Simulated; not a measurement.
# Is this SiGe2 structure stable?

The cell was found from a structure generator's guess, not taken from experiment.

All numbers below come from DFT PBE, scalar-relativistic, plane waves, PAW. Plane waves to 420 eV, a 12×12×4 mesh through Γ for the 6-atom cell and 0.02 eV Gaussian smearing; no spin polarisation.

```
CELL_PARAMETERS angstrom
3.99553 0.00000 0.00000
-1.99777 3.46023 0.00000
0.00000 0.00000 9.78713
ATOMIC_POSITIONS crystal
Si 0.33333 0.66667 0.79149
Si 0.66667 0.33333 0.20850
Ge 0.66667 0.33333 0.45588
Ge 0.00000 0.00000 0.12762
Ge 0.33333 0.66667 0.54412
Ge 0.00000 0.00000 0.87238
```

Formation energies are uncorrected and refer to the elements' standard structures at the same level.

Task: These tests were run: energy against the elements; phonons on a 2×2×1 q mesh; elastic tensor. What do they show?

Result:

```json
{"test": "energy against the elements", "result": "+0.018 eV/atom"}
{"test": "phonons on a 2×2×1 q mesh", "result": "no imaginary mode on the mesh"}
{"test": "elastic tensor", "result": "least eigenvalue 40 GPa"}
```

It fails none of these tests outright. Whether a mixture of other phases lies lower isn't tested here. Undecided within the accuracy: energy against the elements.

The run for the phonons used a 12×12×4 k mesh. The run for the elastic tensor used a 12×12×4 k mesh.

Wall time of the runs, where recorded: PBE single point (6 atoms), 1.3 s; PBE cell relaxation (6 atoms), 14 s; PBE elastic-constant run (6 atoms), 8 min; PBE phonon run, 18 min. They ran on 4 threads of Arm Neoverse V2. The times give a sense of scale, and aren't a controlled comparison. The hosts were shared, so the times are rough. The program was a development build.
